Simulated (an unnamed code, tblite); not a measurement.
Si$_{2}$HCl: GFN1-xTB, run from Python

These are simulated results from tblite 0.8.0, not measurements. The cell was built from a prototype and was relaxed with r2SCAN in plane waves (unnamed code). It may be hypothetical. It is a single sheet, repeated along a and b, with vacuum along c. All runs are without spin polarisation.

The sheet's in-plane cell has a = 3.882 Å, b = 3.882 Å (γ = 120.0°), and its outermost atoms lie 4.28 Å apart along the normal. Si has 1 H at 1.50 Å and 3 Si at 2.36 Å; Si has 1 Cl at 2.06 Å and 3 Si at 2.36 Å; H has 1 Si at 1.50 Å; Cl has 1 Si at 2.06 Å.

tblite solves periodic systems at the zone centre alone, so the script builds a cluster of 3×3×1 conventional cells (36 atoms), which folds in a coarse mesh of k points.

Input script:

```python
import json
from ase import Atoms
from ase.build import make_supercell
from ase.units import Bohr, GPa, Hartree
from tblite.interface import Calculator

atoms = Atoms(['Si', 'Si', 'H', 'Cl'],
              cell=[[3.88235979, 0.0, 0.0], [-1.94117989, 3.3622222, 0.0], [0.0, 0.0, 32.0992]],
              scaled_positions=[[0.333333333, 0.666666667, 0.322422534], [0.666666667, 0.333333333, 0.299760684], [0.333333333, 0.666666667, 0.369003368], [0.666666667, 0.333333333, 0.235523114]],
              pbc=True)
cluster = make_supercell(atoms, [[3, 0, 0], [0, 3, 0], [0, 0, 1]])
calc = Calculator('GFN1-xTB', cluster.numbers, cluster.positions / Bohr, lattice=cluster.cell[:] / Bohr, periodic=cluster.pbc)
calc.set('temperature', 0.02 / Hartree)
calc.set('max-iter', 150)
res = calc.singlepoint()
levels = res.get('orbital-energies') * Hartree
nv = round(res.get('orbital-occupations').sum() / 2)
cells = len(cluster) // len(atoms)
out = {'energy_per_cell': res.get('energy') * Hartree / cells, 'homo': levels[nv - 1], 'lumo': levels[nv],
       'stress': (-res.get('virial') * Hartree / cluster.get_volume() / GPa).tolist(), 'charges': res.get('charges')[:len(atoms)].tolist(), 'electrons': 2 * nv / cells}
json.dump(out, open('results.json', 'w'))
for key, value in out.items():
    print(key, value)
```

Command: `python run.py`.

The log:

```
------------------------------------------------------------
  cycle        total energy    energy error   density error
------------------------------------------------------------
      1     -76.80215478600  -7.7088285E+01   4.0184248E-01
      2     -76.85845671782  -5.6301932E-02   2.4445180E-01
      3     -76.82733426184   3.1122456E-02   4.0967286E-02
      4     -76.86558502316  -3.8250761E-02   1.2431461E-02
      5     -76.86733603194  -1.7510088E-03   2.1550934E-03
      6     -76.86734649153  -1.0459583E-05   8.2783987E-04
      7     -76.86734867042  -2.1788943E-06   7.9269182E-05
      8     -76.86734867056  -1.4263435E-10   1.4087211E-05
------------------------------------------------------------

energy_per_cell -232.40745526047698
homo -9.79956894382399
lumo -8.516859672560942
stress [[0.7995757071267566, -8.586276139605809e-07, -8.320233811040171e-10], [-8.586276139865821e-07, 0.799574764462376, -7.741888743015192e-09], [-8.320233246608655e-10, -7.741888844198474e-09, -0.4807798618132695]]
charges [0.005189065488525713, 0.11344758543980082, -0.05256175002070797, -0.06607498749044927]
electrons 16.0
```

The cycle table is in hartree for the whole cluster, and the lines after it are in eV (the energy for one cell). The printed stress is in GPa and positive in compression, and the pressure is its mean diagonal, here averaged over the vacuum too.

GFN1-xTB gives a gap of 1.28 eV. On the same cell, plane-wave PBE (unnamed code, 12×12×1 k points and the special points) gives a gap of 1.86 eV and r2SCAN a gap of 2.14 eV; on shared hosts these took about 19 and 49 core-seconds on the 4-atom cell. Semilocal gaps usually lie below measured ones. xTB was fitted to molecules, so gaps, charges and pressures of solids can be far off, and the gap also depends on the size of the cluster.

xTB was fitted mostly to molecules, and a small cluster samples few k points, so gaps, pressures and kinks along a curve can be far from a solid's.
